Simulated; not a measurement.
# Band structure of CuI

```
CELL_PARAMETERS angstrom
4.28813 0.00000 0.00000
-2.14406 3.71363 0.00000
0.00000 0.00000 7.05648
ATOMIC_POSITIONS crystal
Cu 0.33333 0.66667 0.00156
Cu 0.66667 0.33333 0.50156
I 0.33333 0.66667 0.37444
I 0.66667 0.33333 0.87444
```

Atoms are numbered in the order listed.

The cell was built from the wurtzite type and relaxed in the same program, and has space group P6_3mc; it needn't be a known or the stable phase.

No spin–orbit coupling, which matters for the heavy atoms here.

The calculation used an electronic-structure code, DFT, PBE, all-electron LAPW, scalar-relativistic.

Sampling and basis: a Γ-centred 10×10×6 k mesh, Fermi–Dirac smearing of 0.08 eV, basis error target 1 meV/atom, no spin polarisation.

Points in fractions of the reciprocal vectors of this cell: Γ (0, 0, 0), M (0.5, 0, 0), K (0.333, 0.333, 0), A (0, 0, 0.5), L (0.5, 0, 0.5), H (0.333, 0.333, 0.5). The path joins them by straight lines in the order Γ–M–K–Γ–A–L–H–A–L; legs that retrace an earlier one aren't tabulated. Energies are in eV from the top of the valence band.

Task: Is there a gap, and where are the band edges?

Result: 1.14 eV, direct at Γ.

Task: List the levels between -14 and 5 eV at the symmetry points.

Result: 
Γ: -13.99, -13.45, -5.57, -3.62, -3.59 (×2), -3.58 (×2), -1.87 (×2), -1.77 (×2), -1.76, -0.69 (×2), -0.07, 0.00 (×2), 1.14, 2.03, 4.88 (×2)
M: -13.45, -13.27, -5.44, -5.07, -4.35, -3.81, -3.72, -3.59, -1.92, -1.89, -1.79, -1.72 (×2), -1.70, -1.54, -1.48, -0.95, -0.68, 2.69, 2.89, 4.07
K: -13.31 (×2), -4.92 (×2), -4.62, -4.16, -4.01 (×2), -1.95, -1.92 (×2), -1.86, -1.67, -1.52 (×2), -1.25 (×2), -1.19, 3.34, 4.33 (×2)
A: -13.74 (×2), -4.65 (×2), -3.59 (×4), -1.81 (×4), -1.25 (×2), -0.37 (×4), 2.31 (×2)
L: -13.36 (×2), -5.54 (×2), -3.73 (×2), -3.66 (×2), -1.78 (×2), -1.77 (×2), -1.76 (×2), -1.13 (×2), -1.11 (×2), 2.52 (×2), 4.00 (×2)
H: -13.31 (×2), -5.31 (×2), -4.40 (×2), -3.52 (×2), -1.90 (×2), -1.78 (×2), -1.61 (×2), -1.50 (×2), -1.05 (×2), 3.24 (×2)

The run behind this (4 atoms in its input) needed 4.7 min of wall time on one thread (processor not recorded). The program was a development build.
